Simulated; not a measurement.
Method: DFT PBE, scalar-relativistic, plane waves, PAW. All cells share a 420 eV cutoff and Γ-centred k meshes spaced at most about 0.3 Å⁻¹ (about 0.25 or finer for metals, 2π included). No spin polarisation.

All energies are static (0 K, no zero-point motion).

Question: Order these relaxed structures of LaO4 by energy, lowest first, with the energy over the lowest of them.
A. Space group I4/mmm (No. 139), tetragonal, a = 4.398 Å, c = 6.200 Å. La has 2 O at 2.49 Å and 8 O at 2.69 Å; around O on a site of symmetry -4m2 lie 4 O at 2.39 Å and 4 La at 2.69 Å; O on a site of symmetry 4mm is surrounded by 1 O at 1.22 Å, 4 O at 2.39 Å and 1 La at 2.49 Å.
B. Space group R-3m (No. 166), trigonal, a = 4.625 Å, c = 11.911 Å. Around La lie 6 O at 2.39 Å; around O on a site of symmetry 2/m lie 6 O at 2.31 Å and 2 La at 2.39 Å; O on a site of symmetry -3m is surrounded by 6 O at 2.31 Å (long contacts).

Answer: A (0 meV/atom), B (741 meV/atom). Counting O atoms around La (those within 1.25 times the shortest such distance or 1.15 times the sum of covalent radii): A has La 10; B has La 6. A holds O–O pairs (shortest 1.22 Å, as in O₂); in B the shortest O–O distance is 2.31 Å. Both come from invented guesses. The lowest form computed isn't among them: it has space group P6/mmm (No. 191), 11.9 Å³/atom and lies 99 meV/atom below the best shown.

In I4/mmm, R-3m an odd number of electrons in the primitive cell allows no gap without spin; a larger cell or a magnetic state could open one. A magnetic state wasn't ruled out in cells without spin, among them I4/mmm, R-3m. Cells relaxed within their symmetry can be saddle points. Some structure types and database cells were kept out of the candidates from the start, so a known form may be missing.
